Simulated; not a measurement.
Input and command of a calculation (plane waves; scalar-relativistic PAW potentials unless the input names others):

```yaml
crystal:
  lattice:
    - [0.0, 3.7127932891, 3.7127932891]
    - [3.7127932891, 0.0, 3.7127932891]
    - [3.7127932891, 3.7127932891, 0.0]
  atoms:
    - { symbol: Ba, position: [0.0, 0.0, 0.0] }
    - { symbol: Ge, position: [0.25, 0.25, 0.25] }
basis:
  ecutwfc: 420
kpoints:
  mp_grid: { grid: [14, 14, 14] }
hamiltonian:
  xc: pbe
scf:
  occupations: { method: gaussian, width: 0.1 }
  max_iter: 100
output:
  forces: true
  eigenvalues: true
  stress: true
relax:
  adjacent_minimum: "off"
  f_tol: 0.01
  max_steps: 80
  cell: { stress_tol: 0.05 }
accuracy: [1, 2]
```

```bash
dft run input.yaml --threads 1 --pin off --max-ram 2560MiB --backend cpu --events-out ev --progress --plain --runs-dir out
```

Task: What will the program do with this input?

Result: The program refuses it, because of a value of the wrong type (accuracy: not typed → [1, 2]). Without that key it is accepted.

Abridged log:
```
Error: YAML parse error: error: line 27 column 11: expected string scalar
  --> <input>:27:11
   |
25 |   max_steps: 80
26 |   cell: { stress_tol: 0.05 }
27 | accuracy: [1, 2]
   |           ^ expected string scalar
```